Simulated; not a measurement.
**What DFT gives for LuNi₂**

```
CELL_PARAMETERS angstrom
0.00000 3.54171 3.54171
3.54171 0.00000 3.54171
3.54171 3.54171 0.00000
ATOMIC_POSITIONS crystal
Lu 0.00000 0.00000 0.00000
Lu 0.25000 0.25000 0.25000
Ni 0.62500 0.62500 0.62500
Ni 0.12500 0.62500 0.62500
Ni 0.62500 0.62500 0.12500
Ni 0.62500 0.12500 0.62500
```

Method: r2SCAN, no spin polarisation; PAW, plane waves to 500 eV, 8×8×8 Γ-centred mesh, fermi-dirac occupations (width 0.0898 eV), atoms fixed.

Task: Is the cell too large or too small?

Result: The pressure is -4.4 GPa (compression positive), so with the atoms held at these fractions the cell would first shrink.

Task: What is the formation energy?

Result: -0.46 eV an atom against the elements' usual phases (free molecules for gases, crystals otherwise, with no correction for O₂ or N₂), so it is bound against them; other compounds may still compete. Relaxing would lower it.

Task: What do density and ELF say about some of the short contacts?

Result: Ni–Ni at 2.50 Å: least valence density 0.32 e/Å³ and ELF 0.29 there. Lu–Ni at 2.94 Å: least valence density 0.19 e/Å³ and ELF 0.15 there. Lu–Lu at 3.07 Å: least valence density 0.13 e/Å³ and ELF 0.06 there. Both are smooth PAW fields, read partly inside the augmentation spheres.

Task: Is there a gap?

Result: It is a metal, with about 3.6 states/eV a cell as the mean within 0.25 eV of the Fermi level, mostly Ni d (60 %) and Lu d (19 %).

Task: Give the Bader charges.

Result: Bader charges in e: Lu +1.44, Ni -0.72. In the mean Lu gives up most and Ni takes most.

Origin: a known structure type with other elements, at an estimated volume, so it need not be a known compound. Caveats: no spin polarisation, so a magnetic state may lie lower.

Run time: the run behind this (6 atoms in its input) took 92 s of wall time on one thread (processor not recorded). The program was a development build.
